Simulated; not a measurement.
Equation of state of tin, dhcp

Theory: DFT, PBEsol, plane waves (420 eV) with PAW, scalar-relativistic. (PAW data from PBE, frozen cores regenerated.)

The cell is scaled uniformly from the relaxed one, with fractional coordinates and shape fixed. Energies are extrapolated to zero smearing, pressures are those at the given smearing. Magnetic state: spin not included.

```json
{"V (Å³/atom)": "23.185", "E − E₀ (meV/atom)": "86.2", "P (GPa)": "9.70"}
{"V (Å³/atom)": "24.239", "E − E₀ (meV/atom)": "36.2", "P (GPa)": "5.77"}
{"V (Å³/atom)": "25.293", "E − E₀ (meV/atom)": "9.0", "P (GPa)": "2.66"}
{"V (Å³/atom)": "26.347", "E − E₀ (meV/atom)": "0.1", "P (GPa)": "0.19"}
{"V (Å³/atom)": "27.401", "E − E₀ (meV/atom)": "5.6", "P (GPa)": "-1.78"}
{"V (Å³/atom)": "28.454", "E − E₀ (meV/atom)": "22.6", "P (GPa)": "-3.36"}
{"V (Å³/atom)": "29.508", "E − E₀ (meV/atom)": "49.0", "P (GPa)": "-4.63"}
```

Problem. Fit a third-order Birch-Murnaghan equation.

Solution. V₀ = 26.43 Å³/atom, B₀ = 54 GPa, B₀′ = 4.6.

Run times: 7 timed runs behind this (PBEsol equation of state; inputs of 4 atoms) needed 5 to 7.2 s of wall time each (median 5.7 s), on 2 threads (processor not recorded). The program was a development build.
